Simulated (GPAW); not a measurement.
# ZrAs (P6/mmm) in GPAW: notebook

Aim: see how the results for ZrAs move with the level of theory and the settings. Levels: SCAN, TPSS. Tasks: band structure.

Everything below comes from runs of GPAW 26.7.0. Logs are shortened: lines on timing, memory, paths and dates and some standing lists are left out, and cuts for length are marked. The log counts tension as positive stress, the text compression.

## (1) The crystal as given

The structure is hexagonal, space group P6/mmm (No. 191). Conventional cell: a = 3.104 Å, b = 3.104 Å, c = 5.401 Å, α = 90.00°, β = 90.00°, γ = 120.00°. Zr (site symmetry 6/mmm) has 2 As at 2.70 Å and 6 Zr at 3.10 Å as nearest neighbours. As (site symmetry 6/mmm) has 2 Zr at 2.70 Å and 6 As at 3.10 Å as nearest neighbours.

The cell was built by a generator and needn't be a form met in nature.

## (2) Band structure, SCAN

Input file run.py:

```python
from ase.dft.bandgap import bandgap
from ase.io import read, write
from ase.units import GPa
from gpaw import GPAW, PW

atoms = read('ZrAs.xyz')

calc = GPAW(mode=PW(600),
            xc='MGGA_X_SCAN+MGGA_C_SCAN',
            kpts={'size': (8, 8, 4), 'gamma': True},
            occupations={'name': 'fermi-dirac', 'width': 0.05},
            nbands=19,
            convergence={'density': 1e-05, 'energy': 1e-05},
            maxiter=150,
            txt='gpaw.txt')
atoms.calc = calc
energy = atoms.get_potential_energy()
forces = atoms.get_forces()
stress = atoms.get_stress()
calc.write('gs.gpw')
write('result.traj', atoms)
print(f'Energy: {energy:.6f} eV')
print('Forces (eV/A):')
print(forces.round(4))
print('Stress (GPa):', (stress / GPa).round(3))
print('Fermi level:', round(calc.get_fermi_level(), 4), 'eV')
print(f'Gap: {bandgap(calc)[0]:.4f} eV, direct: {bandgap(calc, direct=True)[0]:.4f} eV')

path = atoms.cell.bandpath('GMKGALHA,LM,KH', npoints=60, eps=1e-4)
bs_calc = calc.fixed_density(kpts=path, symmetry='off', nbands=30,
                             convergence={'bands': 'CBM+6.0', 'eigenstates': 1e-6}, txt='bands.txt')
bs = bs_calc.band_structure()
bs.write('bs.json')
print(f'Gap on the path: {bandgap(bs_calc)[0]:.4f} eV')
```

Input file ZrAs.xyz:

```xyz
2
Lattice="3.1038001523 0.0000000000 0.0000000000 -1.5519000762 2.6879697802 0.0000000000 0.0000000000 0.0000000000 5.4010800000" Properties=species:S:1:pos:R:3 pbc="T T T"
Zr     0.0000000000      0.0000000000      0.0000000000
As     0.0000000000      0.0000000000      2.7005400000
```

Potentials or basis: GPAW PAW data sets (gpaw-data 1.2.1), pw.

Command:

```sh
$ OMP_NUM_THREADS=1 python run.py
```

gpaw.txt:

```text
__  _  _
 | _ |_)|_||  |
 |__||  | ||/\| - 26.7.0

Input parameters:
  mode=PW(ecut=600.0),
  convergence={'density': 1e-05, 'energy': 1e-05},
  kpts=MonkhorstPack(size=(8, 8, 4), gamma=True),
  maxiter=150,
  nbands=19,
  occupations=Occupations(name='fermi-dirac', width=0.05),
  xc=XC(name='MGGA_X_SCAN+MGGA_C_SCAN')

Diagonalizing LCAO Hamiltonian
Converting LCAO to pw mode

       As

       Zr

Atoms  # Å, Bohr magnetons
|   | symbol |        x |        y |        z |    initial magnetic moments |
|---|--------|----------|----------|----------|-----------------------------|
| 0 |     Zr | 0.000000 | 0.000000 | 0.000000 | ( 0.0000,  0.0000,  0.0000) |
| 1 |     As | 0.000000 | 0.000000 | 2.700540 | ( 0.0000,  0.0000,  0.0000) |

Unit cell  # Å
| periodic |         x |        y |        z |  lengths |     angles |
|----------|-----------|----------|----------|----------|------------|
|      yes |  3.103800 | 0.000000 | 0.000000 | 3.103800 |  90.000000 |
|      yes | -1.551900 | 2.687970 | 0.000000 | 3.103800 |  90.000000 |
|      yes |  0.000000 | 0.000000 | 5.401080 | 5.401080 | 120.000000 |

Number of symmetries: 24
Symmetry operations  # r_c * U_cc + t_c -> r_c
|    | kind |            matrix            |
|----|------|------------------------------|
|  0 |  σ   |  1, 1, 0,  0,-1, 0,  0, 0, 1 |
|  1 |  C2  |  1, 1, 0,  0,-1, 0,  0, 0,-1 |
|  2 |  C6  |  1, 1, 0, -1, 0, 0,  0, 0, 1 |
|  3 |  S6  |  1, 1, 0, -1, 0, 0,  0, 0,-1 |
|  4 |  E   |  1, 0, 0,  0, 1, 0,  0, 0, 1 |
|  5 |  σ   |  1, 0, 0,  0, 1, 0,  0, 0,-1 |
|  6 |  σ   |  1, 0, 0, -1,-1, 0,  0, 0, 1 |
|  7 |  C2  |  1, 0, 0, -1,-1, 0,  0, 0,-1 |
|  8 |  σ   |  0, 1, 0,  1, 0, 0,  0, 0, 1 |
|  9 |  C2  |  0, 1, 0,  1, 0, 0,  0, 0,-1 |
| 10 |  C3  |  0, 1, 0, -1,-1, 0,  0, 0, 1 |
| 11 |  S3  |  0, 1, 0, -1,-1, 0,  0, 0,-1 |
| 12 |  C6  |  0,-1, 0,  1, 1, 0,  0, 0, 1 |
| 13 |  S6  |  0,-1, 0,  1, 1, 0,  0, 0,-1 |
| 14 |  σ   |  0,-1, 0, -1, 0, 0,  0, 0, 1 |
| 15 |  C2  |  0,-1, 0, -1, 0, 0,  0, 0,-1 |
| 16 |  σ   | -1, 0, 0,  1, 1, 0,  0, 0, 1 |
| 17 |  C2  | -1, 0, 0,  1, 1, 0,  0, 0,-1 |
| 18 |  C2  | -1, 0, 0,  0,-1, 0,  0, 0, 1 |
| 19 |  i   | -1, 0, 0,  0,-1, 0,  0, 0,-1 |
| 20 |  C3  | -1,-1, 0,  1, 0, 0,  0, 0, 1 |
| 21 |  S3  | -1,-1, 0,  1, 0, 0,  0, 0,-1 |
| 22 |  σ   | -1,-1, 0,  0, 1, 0,  0, 0, 1 |
| 23 |  C2  | -1,-1, 0,  0, 1, 0,  0, 0,-1 |

BZ-sampling:
  Number of BZ points: 256
  Number of IBZ points: 30

  Monkhorst-Pack size: [8, 8, 4]
  Monkhorst-Pack shift: [0.0625, 0.0625, 0.125]

K-points  # in reciprocal-cell coordinates
|     |                                coordinates |     weight |
|-----|--------------------------------------------|------------|
|   0 | (  0.00000000,   0.00000000,   0.00000000) | 0.00390625 |
|   1 | (  0.00000000,   0.00000000,   0.25000000) | 0.00781250 |
|   2 | (  0.00000000,   0.00000000,   0.50000000) | 0.00390625 |
|   3 | (  0.12500000,   0.00000000,   0.00000000) | 0.02343750 |
|   4 | (  0.12500000,   0.00000000,   0.25000000) | 0.04687500 |
|   5 | (  0.12500000,   0.00000000,   0.50000000) | 0.02343750 |
|   6 | (  0.25000000,  -0.12500000,   0.00000000) | 0.02343750 |
|   7 | (  0.25000000,  -0.12500000,   0.25000000) | 0.04687500 |
|   8 | (  0.25000000,  -0.12500000,   0.50000000) | 0.02343750 |
|   9 | (  0.25000000,   0.00000000,   0.00000000) | 0.02343750 |
| ... |                                            |            |
|  29 | (  0.50000000,   0.50000000,   0.50000000) | 0.01171875 |

Plane wave coefficients: 1516
Cutoff: 600.0 eV

Spin-components: 1 (collinear spins)
Bands:           19
Projectors:      11
Spin-degeneracy: 2
Datatype:        complex128

Parallelization:
  kpt:    1
  domain: 1
  band:   1

Density:
  Valence electrons: 17.0
  Components: 1
  Grid points: [18 18 32]
  Charge: 0.0  # |e|

Potential:
  Grid points: [18 18 32]

species:
  Zr:
    name:    Zirconium
    Z:       40.0
    valence: 12
    core:    28
    charge:  0.0  # [|e|]
    compensation charges:
      type: gauss
      rc: 0.40  # [Å]
      lmax: 2
    cutoffs:
      filter: 2.39  # [Å]
      core: 1.59  # [Å]
    projectors
    | kind |    occ | energy [eV] | rcut [Å] |
    |------|--------|-------------|----------|
    |   4s |  2.000 |     -54.478 |    1.323 |
    |   5s |  2.000 |      -4.438 |    1.323 |
    |   4p |  6.000 |     -32.467 |    1.334 |
    |   5p |  0.000 |      -1.470 |    1.334 |
    |   4d |  2.000 |      -3.600 |    1.244 |
    |    d |        |      23.611 |    1.244 |

    Using partial waves for Zr as LCAO basis

  As:
    name:    Arsenic
    Z:       33.0
    valence: 5
    core:    28
    charge:  0.0  # [|e|]
    compensation charges:
      type: gauss
      rc: 0.33  # [Å]
      lmax: 2
    cutoffs:
      filter: 1.87  # [Å]
      core: 2.96  # [Å]
    projectors
    | kind |    occ | energy [eV] | rcut [Å] |
    |------|--------|-------------|----------|
    |   4s |  2.000 |     -14.487 |    1.058 |
    |   4p |  3.000 |      -5.196 |    1.058 |
    |    s |        |      12.725 |    1.058 |
    |    p |        |      22.016 |    1.058 |
    |    d |        |       0.000 |    1.058 |

    Using partial waves for As as LCAO basis

Reference energy: -159396.544835  # eV

eigensolver:
  PPCG
  Converge bands: occupied
  niter=2

density mixing:
  MSR1-Mixer
  Pratt-step length: 0.05
  Maximum mixing coefficient: 0.75
  Old densities: 10
  SVD Regularization: 0.005
  Good broyden scale: 1.0
  Trust region scale: 1.0
  Backstep threshold: 4.0
  History deletion threshold: 6.0
  Fourier metric: weight=20.0, sigma=0.015

occupation numbers:
  Fermi-Dirac:
    width: 0.0500  # eV

poisson solver:
  ecut: 4800.0  # eV

xc functional:
  name: MGGA_X_SCAN+MGGA_C_SCAN with 2 nearest neighbor stencil

convergence criteria:
- Maximum integral of absolute [dens]ity change: 1e-05 electrons / valence electron
- Maximum [total energy] change in last 3 cyles: 1e-05 eV / valence electron
- Maximum integral of absolute [eigenst]ate change: 4e-08 eV^2 / valence electron
maximum number of iterations: 150

SCF iterations
|iter     | |      energy | eigst |  dens |
|---------|-|-------------|-------|-------|
|iter:   1| |  -49.469910 | +0.13 |       |
|iter:   2| |  -44.986754 | -1.10 | -1.12 |
|iter:   3| |  -45.021521 | -2.12 | -1.22 |
|iter:   4| |  -45.035918 | -1.70 | -1.38 |
|iter:   5| |  -45.048059 | -1.76 | -1.79 |
|iter:   6| |  -45.044037 | -2.71 | -2.05 |
|iter:   7| |  -45.044387 | -3.10 | -2.33 |
|iter:   8| |  -45.044029 | -4.01 | -2.84 |
|iter:   9| |  -45.043901 | -4.93 | -3.08 |
|iter:  10| |  -45.043884c| -4.90 | -3.49 |
|iter:  11| |  -45.043867c| -5.90 | -4.12 |
|iter:  12| |  -45.043880c| -6.82 | -4.11 |
|iter:  13| |  -45.043875c| -7.19 | -4.91 |
|iter:  14| |  -45.043875c| -8.17c| -5.73c|

Converged in 14 steps
Energy contributions relative to reference atoms: (reference = -159396.544835)

Energy contributions:
  Kinetic:          12.896443
  Coulomb:         -12.512148
  Zero:              0.170553
  External:          0.000000
  Xc:              -45.581902
  Entropy:          -0.033644
  Spinorbit:         0.000000
  ----------------------------
  Free energy:     -45.060697
  Extrapolated:    -45.043875

dipole moment: (-10.818612, -18.738386, -19.689942)  # |e|*Ang

Fermi level: 8.007
Eigenvalues  # (at kpt = [0.000, 0.000, 0.000])
| band index |      eig [eV] | occ [0-2] |
|------------|---------------|-----------|
|          0 |       -42.676 |     2.000 |
|          1 |       -20.066 |     2.000 |
|          2 |       -19.406 |     2.000 |
|          3 |       -19.406 |     2.000 |
|          4 |        -5.459 |     2.000 |
|          5 |         4.089 |     2.000 |
|          6 |         4.233 |     2.000 |
|          7 |         9.188 |     0.000 |
|          8 |         9.213 |     0.000 |
|          9 |        10.172 |     0.000 |
|         10 |        12.002 |     0.000 |
|         11 |        12.002 |     0.000 |
|         12 |        12.486 |     0.000 |
|         13 |        12.486 |     0.000 |
|         14 |        16.730 |     0.000 |
|        ... |               |           |
|         18 |        20.896 |     0.000 |

No gap
No difference between direct/indirect transitions

Forces  # eV/Ang
|       x |        y |       z |
|---------|----------|---------|
| 0.00000 |  0.00000 | 0.00000 |  # Zr   0
| 0.00000 | -0.00000 | 0.00000 |  # As   1

Stress tensor  # eV/Ang^3
|        x |        y |        z |
|----------|----------|----------|
| 0.007378 | 0.000000 | 0.000000 |
| 0.000000 | 0.007378 | 0.000000 |
| 0.000000 | 0.000000 | 0.014644 |

# Writing to gs.gpw (mode='')
```

stdout:

```text
Energy: -45.043875 eV
Forces (eV/A):
[[ 0.  0.  0.]
 [ 0. -0.  0.]]
Stress (GPa): [1.182 1.182 2.346 0.    0.    0.   ]
Fermi level: 8.0066 eV
Gap: 0.0000 eV, direct: 0.0000 eV
Gap on the path: 0.0000 eV
```

bands.txt:

```text
Diagonalizing LCAO Hamiltonian
Converting LCAO to pw mode
convergence criteria:
- Maximum integral of absolute [eigenst]ate change: 1e-06 eV^2 / valence electron
maximum number of iterations: 150

SCF iterations
|iter     | |      energy | eigst |  dens |
|---------|-|-------------|-------|-------|
[... 66 lines left out ...]
         [0.5       , 0.        , 0.25      ],
         [0.5       , 0.        , 0.125     ],
         [0.5       , 0.        , 0.        ],
         [0.33333333, 0.33333333, 0.        ],
         [0.33333333, 0.33333333, 0.125     ],
         [0.33333333, 0.33333333, 0.25      ],
         [0.33333333, 0.33333333, 0.375     ],
         [0.33333333, 0.33333333, 0.5       ]])),
  maxiter=150,
  nbands=30,
  occupations=Occupations(name='fermi-dirac', width=0.05),
  symmetry=Symmetry(point_group=False, time_reversal=False),
  xc=XC(name='MGGA_X_SCAN+MGGA_C_SCAN')
```

Run time: 4.1 min. Hardware: 1 thread of Intel Xeon at 2.50GHz (Skylake/Cascade Lake), shared host; peak memory 0.37 GiB.

What came out:

| Quantity | Value |
| --- | --- |
| Free energy | -45.0607 eV |
| Pressure | -1.6 GPa |
| Band gap along the path | none (metal or under the smearing width) |

Levels at the corners of the path, in eV from the Fermi level:
| point | band 6 | band 7 | band 8 | band 9 | band 10 | band 11 |
| --- | --- | --- | --- | --- | --- | --- |
| Γ | -3.92 | -3.77 | 1.18 | 1.21 | 2.17 | 4.00 |
| M | -5.17 | -2.37 | -1.38 | -0.89 | 1.88 | 2.95 |
| K | -3.58 | -3.58 | -0.32 | -0.05 | -0.05 | 0.65 |
| Γ | -3.92 | -3.77 | 1.18 | 1.21 | 2.17 | 4.00 |
| A | -6.09 | -3.07 | 1.19 | 1.22 | 2.94 | 2.94 |
| L | -5.58 | -3.35 | -2.15 | 0.95 | 0.96 | 1.62 |
| H | -3.91 | -3.91 | -2.76 | -0.10 | -0.09 | 2.09 |
| A | -6.09 | -3.07 | 1.19 | 1.22 | 2.94 | 2.94 |
| L | -5.58 | -3.35 | -2.15 | 0.95 | 0.96 | 1.62 |
| M | -5.17 | -2.37 | -1.38 | -0.89 | 1.88 | 2.95 |
| K | -3.58 | -3.58 | -0.32 | -0.05 | -0.05 | 0.65 |
| H | -3.91 | -3.91 | -2.76 | -0.10 | -0.09 | 2.09 |

Caveat: the PAW data sets were made with another functional, which shifts forces and pressure a little.

## (3) Band structure, TPSS

run.py, as its differences from that of step 2:

```diff
@@ -8,3 +8,3 @@
 calc = GPAW(mode=PW(600),
-            xc='MGGA_X_SCAN+MGGA_C_SCAN',
+            xc='MGGA_X_TPSS+MGGA_C_TPSS',
             kpts={'size': (8, 8, 4), 'gamma': True},
@@ -13,2 +13,3 @@
             convergence={'density': 1e-05, 'energy': 1e-05},
+            eigensolver='davidson',
             maxiter=150,
```

ZrAs.xyz is that of step 2.

Potentials or basis: GPAW PAW data sets (gpaw-data 1.2.1), pw.

Command:

```sh
$ OMP_NUM_THREADS=1 python run.py
```

It took 4.6 min on 1 thread of Intel Xeon at 2.50GHz (Skylake/Cascade Lake), shared host; peak memory 0.36 GiB.

The run converged. Its results:

```
Free energy             : -26.6002 eV
Pressure                : -1.4 GPa
Band gap along the path : none (metal or under the smearing width)
```

Levels at the corners of the path, in eV from the Fermi level:
```tsv
point	band 6	band 7	band 8	band 9	band 10	band 11
Γ	-3.69	-3.46	1.18	1.18	2.15	3.66
M	-4.88	-2.21	-1.51	-0.75	1.80	2.63
K	-3.37	-3.37	-0.25	-0.25	-0.19	0.66
Γ	-3.69	-3.46	1.18	1.18	2.15	3.66
A	-5.80	-2.71	1.20	1.20	2.68	2.68
L	-5.33	-3.16	-1.95	0.74	0.83	1.56
H	-3.74	-3.74	-2.54	-0.07	-0.07	1.84
A	-5.80	-2.71	1.20	1.20	2.68	2.68
L	-5.33	-3.16	-1.95	0.74	0.83	1.56
M	-4.88	-2.21	-1.51	-0.75	1.80	2.63
K	-3.37	-3.37	-0.25	-0.25	-0.19	0.66
H	-3.74	-3.74	-2.54	-0.07	-0.07	1.84
```

Caveat: the PAW data sets were made with another functional, which shifts forces and pressure a little.
